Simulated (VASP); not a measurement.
Crystal: RhO2.

```
CELL_PARAMETERS angstrom
0.00000 2.39676 2.39676
2.39676 0.00000 2.39676
2.39676 2.39676 0.00000
ATOMIC_POSITIONS crystal
Rh 0.00000 0.00000 0.00000
O 0.25000 0.25000 0.25000
O 0.75000 0.75000 0.75000
```

The cell comes from a database or a generator and needn't be the stable form of this composition.

- Program: VASP 6.6.1
- Task: relaxation of cell and atoms
- Functional: PW91
- Potentials or basis: VASP PAW PBE potentials, release 64 (Rh_pv, O)
- Cutoff: 600 eV
- k mesh: 10 × 10 × 10
- Occupations: fermi-dirac, width 0.05 eV
- Spin: no spin polarisation

At the start: pressure 21.7 GPa; volume 9.18 Å³/atom.

**Question.** How do energy, volume and symmetry change on relaxing?

**Answer.** Over 4 steps the energy falls by 43.3 meV/atom and the volume is 9.87 Å³/atom (+7.5 %); space group Fm-3m (No. 225, to 0.05 Å).

The path:
```tsv
step	energy change (eV)	largest force (eV/Å)	pressure (GPa)	volume (Å³)
1	0.0000	0.0000	21.66	27.54
2	0.0920	0.0000	-20.20	32.78
3	-0.1298	0.0000	-0.45	29.65
4	-0.1298	0.0000	-0.05	29.60
```

Final structure:
```
Rh O
1.0
     0.00000    2.45525    2.45525
     2.45525    0.00000    2.45525
     2.45525    2.45525    0.00000
Rh O
1 2
Direct
  0.00000 0.00000 0.00000
  0.25000 0.25000 0.25000
  0.75000 0.75000 0.75000
```

Caveat: the PAW data sets were made with another functional, which shifts forces and pressure a little; an odd number of electrons without spin polarisation forces a metal; a magnetic or distorted state may lie lower.

Time and hardware: the PW91 cell relaxation behind this (3 atoms in its input) took 45 s of wall time on one MPI rank of Intel Xeon 6975P-C (Granite Rapids). The command was `mpirun -np 1 vasp_std > vasp.out`. The host was shared with other jobs.
